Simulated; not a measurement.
Method: DFT PBE, scalar-relativistic, plane waves, PAW. The screen uses 420 eV, coarse Γ-centred meshes (up to 0.6 Å⁻¹ on the start cell), Gaussian smearing of 0.2 eV, tolerances of 0.08 eV/Å and 0.8 GPa and 16 steps at most, with the symmetry of each start kept. No spin polarisation. Energies are free energies per atom, good to about 0.1 eV/atom between metallic cells, end volumes are rough, and groups of ends are read at 0.1 Å.

Two unrelaxed guesses for Ca3Zn3Pd2:

A.

```yaml
crystal:
  lattice:
    - [5.66614, 0.00000, 0.00000]
    - [-2.83307, 4.90702, 0.00000]
    - [0.00000, 0.00000, 4.52921]
  atoms:
    - { symbol: Ca, position: [0.65333, 0.82667, 0.00000] }
    - { symbol: Ca, position: [0.17333, 0.82667, 0.00000] }
    - { symbol: Ca, position: [0.17333, 0.34667, 0.00000] }
    - { symbol: Zn, position: [0.01255, 0.50627, 0.50000] }
    - { symbol: Zn, position: [0.49373, 0.50627, 0.50000] }
    - { symbol: Zn, position: [0.49373, 0.98745, 0.50000] }
    - { symbol: Pd, position: [0.00000, 0.00000, 0.50000] }
    - { symbol: Pd, position: [0.66667, 0.33333, 0.00000] }
```

B.

```yaml
crystal:
  lattice:
    - [5.20894, 0.00000, 0.00000]
    - [0.00000, 5.20894, 0.00000]
    - [0.00000, 0.00000, 5.91458]
  atoms:
    - { symbol: Ca, position: [0.50000, 0.00000, 0.50000] }
    - { symbol: Ca, position: [0.00000, 0.50000, 0.50000] }
    - { symbol: Ca, position: [0.50000, 0.50000, 0.00000] }
    - { symbol: Zn, position: [0.00000, 0.00000, 0.23824] }
    - { symbol: Zn, position: [0.00000, 0.00000, 0.76176] }
    - { symbol: Zn, position: [0.50000, 0.50000, 0.50000] }
    - { symbol: Pd, position: [0.50000, 0.00000, 0.00000] }
    - { symbol: Pd, position: [0.00000, 0.50000, 0.00000] }
```

Question: Compare their energies before and after the relaxation.

Answer: As given, B is lower by 0.29 eV/atom. Relaxed, A is lower by 0.16 eV/atom, so the order turns round. A goes from P-6m2 at 15.7 Å³/atom to P-6m2 at 23.3 Å³/atom and gains 0.57 eV/atom. B goes from P4/mmm at 20.1 Å³/atom to P4/mmm at 23.0 Å³/atom and gains 0.12 eV/atom. The closest pair in A goes from Ca–Ca at 2.72 Å to Zn–Pd at 2.60 Å. The closest pair in B goes from Ca–Pd and Ca–Zn at 2.60 Å to Zn–Zn at 2.48 Å. At the end: counting all near atoms (those within 1.25 times the shortest distance at each site; a plus sign parts nearer from farther groups; a slash parts the counts of unlike sites), A has Ca 6+6, Zn 4+4, Pd 6/6+6 and B has Ca 6/4+4, Zn 1+4/6, Pd 8.

Run times: of two of the runs behind this (PBE cell relaxation; inputs of 8 atoms), the shorter took 50 s of wall time and the longer 3.9 min, on one thread of Arm Neoverse N1. Launch command: `dft run input.yaml --threads 1 --pin off --max-ram 2560MiB --backend cpu --events-out ev --progress --plain --runs-dir out`. The hosts were shared, so the times are rough. The program was a development build.
